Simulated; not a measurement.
# How the conductance of Os/LiF/Pt changes with thickness, part 3 of 6

Aim: the conductance of Os/LiF/Pt junctions as the barrier thickens. The lower electrode is Os hcp(0001), the upper one Pt fcc(111); the barrier is LiF rock salt(111) (F and F faces). In the first transport cell, after relaxation, the nearest pair of electrode and barrier is Os–F at 2.07 Å, along the normal, at the lower face and Pt–F at 2.15 Å, along the normal, at the upper one. All share a net of side 2.75 Å, which strains the lower electrode by +0.0 %, the upper one by -2.0 % and the barrier by -4.5 %, against typed lattice constants near PBE's. The first steps treat the bulk electrodes alone.

PBE DFT, plane waves, PAW files (the session's first sound run).

So far. Step 4 (Relaxing the interfaces): The largest force component on a free atom ends at 0.020 eV/Å. The work functions of the outer faces are 5.27 and 5.78 eV.

## (5) The open system: T(E)

This step: PBE DFT, plane waves, PAW files; ballistic transmission by layer matching between semi-infinite leads.

System of this step: Os/LiF/Pt. The cell holds 28 atoms: 11 Os, 5 F, 4 Li and 8 Pt. Its edges and angles: a = 2.750 Å, b = 2.750 Å, c = 65.742 Å, α = 90.0°, β = 90.0°, γ = 120.0°. Regions: left electrode, 11 atoms (11 Os); barrier, 9 atoms (5 F and 4 Li); right electrode, 8 atoms (8 Pt). Vacuum lies along c.

The relaxed core is set between ideal electrode layers (this cell holds 9 atomic planes between the electrodes; where that differs from the relaxed slab, whole periods were copied in or cut out without a new relaxation), which the solver continues as semi-infinite leads. A wide energy window on a coarse mesh (18×18) shows where the Fermi level lies against the barrier's bands; the projected density of states shows how far the metals' states reach in.

The input, input.yaml:

```yaml
crystal:
  lattice:
    - [2.75, 0.0, 0.0]
    - [-1.375, 2.3815698604, 0.0]
    - [0.0, 0.0, 65.7423810679]
  atoms:
    - { symbol: Os, position: [0.0, 0.0, 0.1064762165] }
    - { symbol: Os, position: [0.33333333, 0.66666667, 0.1395779606] }
    - { symbol: Os, position: [0.0, 0.0, 0.1726797047] }
    - { symbol: Os, position: [0.33333333, 0.66666667, 0.2057814488] }
    - { symbol: Os, position: [0.0, 0.0, 0.2388831928] }
    - { symbol: Os, position: [0.33333333, 0.66666667, 0.2719849369] }
    - { symbol: Os, position: [0.0, 0.0, 0.305086681] }
    - { symbol: Os, position: [0.33333333, 0.66666667, 0.3381884251] }
    - { symbol: Os, position: [0.0, 0.0, 0.3712901692] }
    - { symbol: Os, position: [0.33333333, 0.66666667, 0.4043919133] }
    - { symbol: Os, position: [0.0, 0.0, 0.4360523766] }
    - { symbol: F, position: [0.0, 0.0, 0.4675477316] }
    - { symbol: Li, position: [0.33333333, 0.66666667, 0.4854650085] }
    - { symbol: F, position: [0.66666667, 0.33333333, 0.5028498462] }
    - { symbol: Li, position: [0.0, 0.0, 0.5219079418] }
    - { symbol: F, position: [0.33333333, 0.66666667, 0.5391492175] }
    - { symbol: Li, position: [0.66666667, 0.33333333, 0.5582062192] }
    - { symbol: F, position: [0.0, 0.0, 0.575418946] }
    - { symbol: Li, position: [0.33333333, 0.66666667, 0.5946429723] }
    - { symbol: F, position: [0.66666667, 0.33333333, 0.6107538015] }
    - { symbol: Pt, position: [0.66666667, 0.33333333, 0.6434586407] }
    - { symbol: Pt, position: [0.0, 0.0, 0.6789280475] }
    - { symbol: Pt, position: [0.33333333, 0.66666667, 0.7146940035] }
    - { symbol: Pt, position: [0.66666667, 0.33333333, 0.7504599595] }
    - { symbol: Pt, position: [0.0, 0.0, 0.7862259155] }
    - { symbol: Pt, position: [0.33333333, 0.66666667, 0.8219918715] }
    - { symbol: Pt, position: [0.66666667, 0.33333333, 0.8577578275] }
    - { symbol: Pt, position: [0.0, 0.0, 0.8935237835] }
kpoints:
  mp_grid: { grid: [12, 12, 1] }
scf:
  occupations: { method: fermi_dirac, width: 0.1 }
  max_iter: 150
hamiltonian:
  xc: pbe
output:
  transmission:
    kmesh: [18, 18]
    e_range: [-2.5, 2.5]
    de: 0.1
    leads: [[4, 6], [24, 25]]
  dos: { projected: true, e_range: [-6, 5], de: 0.05 }
  write_potential: true
  write_density: true
  volumetric_format: npy
  elf: true
```

Run with:

```
$ dft run input.yaml --threads 4 --pin off --max-ram 10240MiB --backend cpu --events-out ev --progress --plain --runs-dir out
```

Numbers of over 12 decimals in the logs are rounded to 6 here.

Log:

```text
[...]
Crystal: 28 atoms, lattice volume = 430.568 Å³
Basis set: ecut = 420 eV, 8433 PW (Γ)
Bands: 221, of which v1, the nominal top of the filled ones, is band 184 counted from 1 (183 counted from 0)
Symmetry: 6 space group operations
[...]
k-points: 19 of 144 (time reversal used)
[...]
SCF iter   1: F=—  HF=-230284.077360 eV  |F-HF|=—  |Δ(HF+E_count)|=         —  Δρ=1.31e-2  dr2=8.25e1  ethr=1.77e-3  ⟨swp⟩=7.0  Hψ=15515  notcnv=0  defer=115
[...]
SCF iter  11: F=-230283.953201 eV  HF=-230283.953201 eV  |F-HF|=5.98e-8  |Δ(HF+E_count)|=   1.16e-9  Δρ=1.81e-6  dr2=6.43e-8  ethr=2.72e-11  ⟨swp⟩=11.7  Hψ=15216  notcnv=0
SCF 1 converged in 11 iterations: F = -230283.953201 eV  dr2 = 6.43e-8
[...]
transmission: 237 of 2368 steps passed
transmission: 474 of 2368 steps passed
[...]
transmission: 2368 of 2368 steps passed
WARN: The output density's exchange-correlation potential varies sharply where the density is thin. Do not read a vacuum level from v_tot or v_xc, or from such a field of the output density. On a cell that repeats whose density bears no net charge and no dipole along the vacuum's axis use v_es (v_loc + v_h of the components); under efield.dipole_correction with no amplitude use v_es + v_field, which holds any externa [...]
SCF converged after 11 iterations
Free energy (F): -230283.953201 eV
[...]
Internal energy: -230283.280499 eV  (E = F + TS)
E sigma→0 (E₀):  -230283.616850 eV
Entropy (-TS):   -0.672703 eV (-24.025 meV/atom)
Fermi energy:    15.521343 eV
[...]
--- Band table (eV; the first three rows and the last of 19) ---
  k-point 0: bands = [... 180 lower, 14.2168, 14.3450, 14.3450, 14.4518, 14.4518, 14.6712, 14.6712, 14.8994, ... 33 higher]
  k-point 1: bands = [... 180 lower, 14.1161, 14.3385, 14.3515, 14.3524, 14.3553, 14.4308, 14.5409, 14.6739, ... 33 higher]
  k-point 2: bands = [... 180 lower, 14.1007, 14.1129, 14.1859, 14.2003, 14.3376, 14.4339, 14.5568, 14.6432, ... 33 higher]
  k-point 18: bands = [... 180 lower, 15.5354, 16.0097, 16.4047, 16.7309, 16.9577, 16.9805, 17.0183, 17.0505, ... 33 higher]
--- Transmission ---
  basis      : 55 plane waves across, 64 finite elements along
  points     : 37, standing for a mesh of 18 x 18
  energies   : 51 from -2.500000 to 2.500000 eV about the Fermi level, 0.100000 eV apart; the leads are filled to 0.000000 eV, and channels, transmission and decay are at 0.000000 eV
  crystal 0  : Os2, at the sites [4, 6], period 4.3524 Å, over 21.76 Å; its Hamiltonian steps by up to 50.7 meV: too much for a lead, lay more layers or, if its atoms are ordered, name the step of that order
    offset         : up to 0.0000 Å between an atom of the period and one for which it stands
    channels       : 1.225309e0 a spin
    conductance    : none, the energies end too early or step too widely for 300 K: set another output.transmission.e_range or a lower de, or, where they end at an eighth of basis.ecutwfc, a higher one
    slowest decay  : 0.1017 /Å at (0.2222, 0.2222)
  crystal 1  : Pt1, at the sites [24, 25], period 2.3513 Å, over 16.46 Å; its Hamiltonian steps by up to 7.2 meV
[...]
channels       : 1.388889e0 a spin
[...]
slowest decay  : 0.1146 /Å at (0.0000, 0.0000)
  junction   : crystal 0 to crystal 1, 17.49 to 49.81 Å
    transmission   : 7.743203e-8 a spin
[...]
```

It took 3.3 min on 4 threads of Arm Neoverse V1, shared host; peak memory 3.3 GiB; 12 min of CPU time.

Reading the cycles: dr2 is the Hartree energy of the density residual (eV), the measure of convergence; HF is the Harris–Foulkes estimate of the energy, which meets the free energy F at convergence.

This step gave:

| Property | Result |
| --- | --- |
| free energy | -230283.9532 eV |
| Fermi energy | 15.52 eV |
| level to which the leads are filled | 0 eV from the Fermi level |
| transmission at the Fermi level (a spin, zone mean) | 7.74e-8 |
| channels of the lower lead | 1.225 |
| channels of the upper lead | 1.389 |
| potential step in the lower lead | 50.7 meV |
| potential step in the upper lead | 7.2 meV |

One spin. Transmission, zone mean against energy, zero at the Fermi level:

| energy (eV) | transmission, zone mean |
| --- | --- |
| -2.50 | 1.3e-5 |
| -2.40 | 9.7e-6 |
| -2.20 | 4.3e-6 |
| -2.10 | 3.4e-6 |
| -2.00 | 2.8e-6 |
| -1.80 | 1.8e-6 |
| -1.70 | 1.2e-6 |
| -1.60 | 9.1e-7 |
| -1.40 | 4.8e-7 |
| -1.30 | 3.9e-7 |
| -1.10 | 3.5e-7 |
| -1.00 | 2.0e-7 |
| -0.90 | 1.9e-7 |
| -0.70 | 1.0e-7 |
| -0.60 | 1.4e-7 |
| -0.50 | 8.3e-8 |
| -0.30 | 1.8e-7 |
| -0.20 | 4.0e-7 |
| -0.10 | 9.8e-8 |
| 0.00 | 7.7e-8 |
| 0.10 | 7.4e-8 |
| 0.20 | 9.6e-8 |
| 0.30 | 2.9e-7 |
| 0.40 | 4.1e-7 |
| 0.50 | 6.4e-8 |
| 0.60 | 6.6e-8 |
| 0.70 | 7.5e-8 |
| 0.90 | 8.4e-8 |
| 1.00 | 1.2e-7 |
| 1.10 | 1.2e-7 |
| 1.30 | 1.4e-7 |
| 1.40 | 1.5e-7 |
| 1.60 | 1.7e-7 |
| 1.70 | 1.9e-7 |
| 1.80 | 1.8e-7 |
| 2.00 | 1.9e-7 |
| 2.10 | 1.8e-7 |
| 2.20 | 2.1e-7 |
| 2.30 | 2.6e-7 |
| 2.40 | 2.4e-7 |
| 2.50 | 2.5e-7 |

One spin. Table of open channels, zone mean by energy, zero at the Fermi level:

| energy (eV) | lower lead | upper lead |
| --- | --- | --- |
| -2.50 | 1.60 | 1.57 |
| -2.30 | 1.60 | 1.68 |
| -2.00 | 1.67 | 1.77 |
| -1.80 | 1.48 | 1.77 |
| -1.50 | 1.42 | 1.63 |
| -1.30 | 1.43 | 1.56 |
| -1.10 | 1.28 | 1.67 |
| -0.80 | 1.34 | 1.5 |
| -0.60 | 1.27 | 1.57 |
| -0.40 | 1.21 | 1.74 |
| -0.10 | 1.28 | 1.59 |
| 0.00 | 1.23 | 1.39 |
| 0.10 | 1.21 | 1.19 |
| 0.40 | 1.15 | 0.75 |
| 0.60 | 1.34 | 0.583 |
| 0.80 | 1.21 | 0.602 |
| 1.10 | 1.61 | 0.694 |
| 1.30 | 1.91 | 0.713 |
| 1.50 | 1.77 | 0.694 |
| 1.80 | 2.02 | 0.713 |
| 2.00 | 1.91 | 0.759 |
| 2.30 | 1.78 | 0.833 |
| 2.50 | 1.13 | 0.796 |

Transmission over k1 and k2. At 0.0000 eV from the Fermi level; zeros and values more than six decades under the largest are shown at that floor.

log10 of the mean of each cell. Values, 12 rows by 16 columns:
```
-7.1 -6.3 -7.0 -7.5 -8.0 -7.8 -7.7 -6.9 -6.3 -6.9 -6.8 -8.3 -8.7 -8.7 -8.3 -6.7
-7.8 -7.1 -7.6 -8.1 -8.7 -8.6 -8.5 -7.9 -8.0 -7.1 -7.7 -8.2 -8.5 -8.6 -8.4 -8.5
-8.4 -7.8 -9.3 -7.2 -6.9 -7.1 -7.2 -7.0 -6.9 -7.5 -8.1 -7.9 -9.0 -8.6 -8.4 -8.9
-8.1 -7.8 -8.9 -7.5 -7.0 -6.8 -6.9 -6.8 -6.8 -7.0 -7.7 -8.9 -7.9 -7.9 -8.2 -8.3
-7.6 -7.2 -8.0 -7.5 -7.1 -6.9 -6.8 -7.0 -6.9 -6.8 -7.0 -7.3 -7.7 -7.6 -7.2 -6.7
-6.1 -6.3 -8.0 -7.2 -6.9 -6.8 -6.8 -7.4 -7.8 -7.1 -6.8 -6.8 -7.0 -7.4 -7.3 -6.3
-7.4 -6.9 -7.0 -7.7 -7.4 -7.1 -6.9 -6.8 -7.1 -7.1 -6.8 -6.9 -7.0 -7.5 -7.6 -6.9
-7.7 -7.0 -8.0 -7.7 -8.0 -7.9 -7.3 -6.9 -6.8 -6.8 -6.8 -6.9 -7.2 -7.8 -9.1 -7.5
-8.9 -8.9 -8.5 -8.8 -9.1 -8.1 -8.3 -7.2 -6.9 -7.0 -7.1 -7.0 -6.9 -7.4 -9.1 -8.0
-8.2 -8.8 -8.4 -8.6 -8.7 -7.9 -7.7 -7.6 -7.3 -7.5 -7.8 -7.6 -7.3 -7.8 -7.6 -7.5
-7.6 -7.0 -8.4 -8.5 -8.5 -8.2 -7.0 -6.9 -6.6 -7.1 -8.0 -8.2 -8.2 -7.5 -7.2 -6.4
-6.2 -7.0 -8.1 -8.4 -8.9 -8.2 -7.0 -7.4 -6.0 -7.2 -7.8 -8.0 -8.2 -7.8 -7.2 -6.6
```
Columns: k1 (b1) from -0.5 to 0.444; rows upwards: k2 (b2) from -0.5 to 0.444.

Open channels of the lower lead over k1 and k2. At 0.0000 eV from the Fermi level.

Ten even steps from '_' (0.00) to '@' (3.00):
```
--@@------__------@@----------------
--------________--------------------
--------__------__------------------
----____@@********@@____------------
--____--**************--____--------
----__--****************--__--------
----__--******************--__------
------__********************__------
@@@@----@@******************@@----@@
--------__********************__----
--------__--******************--__--
----------__--****************--__--
----------____--**************--____
--------------____@@********@@____--
--------------------__------__------
----------------------________------
------------------@@------__------@@
@@----------------@@----------------
```
Columns: k1 (b1) from -0.5 to 0.444; rows upwards: k2 (b2) from -0.5 to 0.444.

Open channels of the upper lead over k1 and k2. At 0.0000 eV from the Fermi level.

Values, 12 rows by 16 columns, each cell a mean:
```
1.07 1.59 1.44 1.81 2.19 1.89 1.41 1.63 1.89 1.00 1.00 1.15 1.15 1.00 1.26 1.04
1.59 1.37 2.56 1.89 1.15 1.00 1.26 1.63 2.04 2.04 1.22 1.52 1.15 0.56 1.11 1.04
2.04 2.19 1.44 1.30 1.48 1.11 1.00 1.00 1.89 1.15 1.67 1.96 1.78 1.11 1.26 1.04
2.04 2.04 1.00 1.00 1.19 1.56 1.15 1.00 1.89 1.00 1.00 1.30 1.85 1.78 1.41 1.04
1.00 1.30 1.89 1.00 1.00 1.00 1.00 1.00 1.00 1.00 1.00 1.00 1.37 1.67 1.15 1.00
1.67 1.81 2.11 1.67 1.67 1.67 1.15 1.00 0.41 1.00 1.22 1.67 1.67 2.11 1.81 1.67
1.00 1.00 1.44 1.89 1.15 1.00 1.00 1.00 1.00 1.00 1.00 1.00 1.00 1.00 2.30 1.19
1.59 1.00 1.22 1.81 1.44 1.00 1.00 1.00 1.59 1.00 1.22 1.37 1.00 1.00 1.26 1.63
1.89 1.15 1.44 1.30 2.22 1.78 1.33 1.04 1.89 1.00 1.00 1.30 1.48 1.11 1.26 2.52
1.89 1.00 0.78 0.63 1.19 1.78 1.48 2.22 1.89 1.00 1.00 1.00 1.19 1.56 2.44 1.48
1.00 1.15 1.44 1.00 1.37 1.22 1.00 1.00 2.04 2.19 1.56 1.48 1.85 2.22 1.81 1.37
1.59 1.00 1.22 1.67 1.67 1.67 1.15 1.00 1.89 1.00 1.33 2.15 2.15 1.78 1.15 1.30
```
Columns: k1 (b1) from -0.5 to 0.444; rows upwards: k2 (b2) from -0.5 to 0.444.

Projected DOS an atom over height of the atomic layer and energy from the Fermi level. Layers: Os Os Os Os Os Os Os Os Os Os Os F Li F Li F Li F Li F Pt Pt Pt Pt Pt Pt Pt Pt; projections on atoms miss part of the total, and the computed bands can run out at the top of the range; a column is the mean of 2 neighbouring layers, the last of those left over.

Ten even steps from '0' (0.00 states/eV) to '9' (1.91 states/eV), each cell a mean:
```
00000000000000
11111000000000
11111000001000
11111000001000
22221100001001
46666300001111
77777300001111
55545200001111
53333200001111
43332200006555
43332200008889
43332200007668
53433200007668
55555400007777
97776500006667
76766300117668
68777214648999
33444169848888
55555574427887
56666853325655
44554434335556
54444443148777
```
Columns: height of the atomic layer (Å) from 8.09 to 57.6 (not evenly spaced); rows upwards: energy from the Fermi level (eV) from -6 to 5.05.

Electrostatic potential energy in the ca plane at fractional y = 1.000, with atoms of Os and F and Li and Pt within 0.2 Å of it. With pseudopotentials it is smooth inside the atoms' cores, unlike the true potential.

Ten even steps from '0' (-41 eV) to '9' (19 eV), each cell a mean:
```
84000379999973000486225999999745799999942389
86312588878885213689668999999877999999986799
98766888656888667899999999999999999999999999
99888998544789889999999999999999999999999999
99878898645788878999999999999999999999999999
87534688777887434799889999999988999999998999
85100379888974101587437999999756899999953599
83000279999972000375114999999634799999831279
```
Columns run along c (16.0 Å, from fractional 0.35 to 0.60 of the cell; values clipped at the 3rd and 97th percentile), rows up along a (2.7 Å). Atoms in or near the plane, at fractional coordinates: Os at (0.37, 0.00), Os at (0.44, 0.00), F at (0.47, 0.00), Li at (0.52, 0.00), F at (0.58, 0.00).

ELF in the ca plane at fractional y = 1.000, with atoms of Os and F and Li and Pt within 0.2 Å of it. It is the smooth field of the valence electrons, not physical close to the nuclei.

Ten even steps from '0' (0.13 × 1e-1) to '9' (9.77 × 1e-1), each cell a mean:
```
00694000005877861000000122222366653222221112
20010122002677730012101222222345542222222122
53001465100244300145411233322223322223332223
75103676200000000167511344432222222234432223
64102566200122100156511333322222222233432223
31000243101577520033201232222234432222322222
00362000004777750000000222222356652222221112
01897000005865761000000122222466653222221112
```
Columns run along c (16.0 Å, from fractional 0.51 to 0.75 of the cell), rows up along a (2.7 Å). Atoms in or near the plane, at fractional coordinates: Li at (0.52, 0.00), F at (0.58, 0.00), Pt at (0.68, 0.00).

Valence density in the ca plane at fractional y = 1.000, with atoms of Os and F and Li and Pt within 0.2 Å of it. It is the smooth field of the valence electrons, not physical close to the nuclei.

Ten steps, logarithmic in the rise over the least value, from '0' (0 e/Å³) to '9' (11 e/Å³), each cell a mean:
```
01685000002699630000000122223589974222221112
11232111001466420011101233322468763223332223
21001232100122200123211345432345532234543234
32101343200000000234322456532223322245653235
32001333100111100133212355532233332245543234
21111121101344310012111244322357653234432223
01564110002588620000000223223589974222322112
02796100002699730000000122223689985222221112
```
Columns run along c (16.0 Å, from fractional 0.51 to 0.75 of the cell), rows up along a (2.7 Å). Atoms in or near the plane, at fractional coordinates: Li at (0.52, 0.00), F at (0.58, 0.00), Pt at (0.68, 0.00).

At the Fermi level the transmission is 7.7e-8, as a zone mean for one spin on this coarse mesh. At the Fermi level the layers of this cell's barrier hold from 5.6e-5 to 0.12 states an eV and atom. In the worse lead the potential repeats within 51 meV, which the program flags as too much for a lead, so G carries that doubt.

(Continued in part 4 of 6.)

[Logs are printed without paths, hosts, clocks, repeated set-up lines and the standing remarks that a program may print on its own settings, such as how far it seeks lower states.]

[Hosts, paths, dates, database ids (printed as entryN), source tags and the programs' standing remarks are cut or masked in the printed files.]
